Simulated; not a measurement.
Energy ranking of ZrNbTe3 structures

Method: DFT PBE, scalar-relativistic, plane waves, PAW. Settings: cutoff 420 eV, Γ-centred meshes spaced at most about 0.3 Å⁻¹, and about 0.25 Å⁻¹ or finer for metals (2π included), Gaussian smearing. Spin is collinear in cells that carry moments; the others ran without spin or lost their moments.

Energies over the elements count from the elements' standard structures at the same level, with no fitted energy shifts.

Temperature and zero-point effects are left out. The comparison covers the computed candidates alone. No dispersion correction is applied, so the spacing and binding between layers, chains or molecules are poorly described (P3m1, P4mm), and this can change margins and order among such cells. These runs have no spin–orbit coupling, which can matter for Te. The reference form of Te is held partly by dispersion forces, which this level lacks. The magnetic state reached may not be the lowest.

Invented guesses were relaxed alike, and ends that match in structure, energy and magnetic state were merged. ΔE counts from the first row. Coordination counts Te atoms around Nb and Zr (those within 1.25 times the shortest such distance or 1.15 times the sum of covalent radii, 1.27 where that leaves under three; a plus sign parts nearer from farther groups; the shortest distance is added where it exceeds 1.18 times the sum of covalent radii). The ends were matched against large subsets of the Crystallography Open Database and the Materials Project, so a missing match doesn't prove that a structure is unreported.

```
#                         reached from               type and space group  atoms  Å³/atom            coordination  ΔE (meV/atom)  gap on mesh (eV)                                             moments  in databases
1  a cell proposed by chemical analogy                    P2_1/m (No. 11)     10     26.3              Zr 6, Nb 6              0              0.00                                                none      no match
2  a cell proposed by chemical analogy                    P2_1/m (No. 11)     10     26.7              Zr 6, Nb 6             27              0.00                                                none      no match
3  a cell proposed by chemical analogy                     P3m1 (No. 156)      5     27.1              Zr 6, Nb 6            157              0.00                                                none      no match
4                   RbNbO3 type (P4mm)                      P4mm (No. 99)      5     39.1            Zr 1+4, Nb 4            641              0.00                                    parallel, 1.7 μB      no match
5                   KNbO3 type (Pm-3m)  cubic perovskite, Pm-3m (No. 221)      5     31.2  Zr 12 from 3.8 Å, Nb 6           1112              0.00                                    parallel, 1.7 μB      no match
6                          random cell                     R-3m (No. 166)      5     32.2              Zr 6, Nb 6           1166              0.00                                    parallel, 2.8 μB      no match
7                   KMgH3 type (Pm-3m)  cubic perovskite, Pm-3m (No. 221)      5     34.0  Zr 6, Nb 12 from 3.9 Å           1199              0.00  parallel, 3.2 μB, with smaller opposite ones on Te      no match
8                          random cell                    P-62m (No. 189)      5     34.2  Zr 6, Nb 12 from 3.9 Å           1504              0.00                                    parallel, 0.8 μB      no match
```

The lowest: Space group P2_1/m (No. 11), monoclinic, a = 7.215 Å, b = 3.758 Å, c = 10.057 Å, β = 105.3°. Zr is surrounded by 6 Te at 2.88–3.06 Å and 1 Nb at 3.65 Å; Nb has 6 Te at 2.73–2.94 Å, 2 Nb at 3.20 Å and 1 Zr at 3.65 Å; Te on its first site is surrounded by 3 Nb at 2.73–2.79 Å; Te on its second site has 2 Nb at 2.94 Å and 3 Zr at 2.95–3.06 Å; Te on its third site is surrounded by 3 Zr at 2.88–2.89 Å and 1 Nb at 2.93 Å. Its energy over the elements is −0.67 eV/atom. It lies below the elements, which doesn't yet make it stable against other compounds or structures. An observed structure of this formula, if there is one, may be missing.

```yaml
crystal:
  lattice:
    - [7.21547, 0.00000, 0.00000]
    - [0.00000, 3.75801, 0.00000]
    - [-2.64584, 0.00000, 9.70302]
  atoms:
    - { symbol: Zr, position: [0.77485, 0.25000, 0.50077] }
    - { symbol: Zr, position: [0.22515, 0.75000, 0.49923] }
    - { symbol: Nb, position: [0.60781, 0.25000, 0.12497] }
    - { symbol: Nb, position: [0.39219, 0.75000, 0.87503] }
    - { symbol: Te, position: [0.22105, 0.25000, 0.00929] }
    - { symbol: Te, position: [0.77895, 0.75000, 0.99071] }
    - { symbol: Te, position: [0.50817, 0.75000, 0.31962] }
    - { symbol: Te, position: [0.49183, 0.25000, 0.68038] }
    - { symbol: Te, position: [0.00112, 0.25000, 0.30371] }
    - { symbol: Te, position: [0.99888, 0.75000, 0.69629] }
```

The second: Space group P2_1/m (No. 11), monoclinic, a = 6.732 Å, b = 3.849 Å, c = 10.633 Å, β = 104.6°. Zr is surrounded by 6 Te at 2.86–2.98 Å and 1 Nb at 3.54 Å; Nb has 6 Te at 2.77–2.95 Å, 2 Nb at 3.15 Å and 1 Zr at 3.54 Å; around Te on its first site lie 3 Nb at 2.77–2.87 Å and 2 Zr at 2.98 Å; Te on its second site has 3 Zr at 2.86–2.87 Å; 1 more site not described. Counting Te atoms around Nb and Zr, the first and the second both have Zr 6, Nb 6. Cells relaxed within their symmetry can be saddle points.

```xyz
10
Lattice="6.7316 0.0000 0.0000 0.0000 3.8493 0.0000 -2.6744 0.0000 10.2908" Properties=species:S:1:pos:R:3 pbc="T T T"
Zr    3.2809    0.9623    1.5717
Zr    0.7763    2.8870    8.7191
Nb    4.1558    0.9623    5.0013
Nb   -0.0986    2.8870    5.2895
Te   -0.9499    0.9623    7.2469
Te    5.0071    2.8870    3.0439
Te    1.4600    2.8870    0.4785
Te    2.5972    0.9623    9.8123
Te    2.6079    2.8870    6.4687
Te    1.4493    0.9623    3.8221
```

Some candidate types were left out of the draw beforehand, so a known form may be missing.
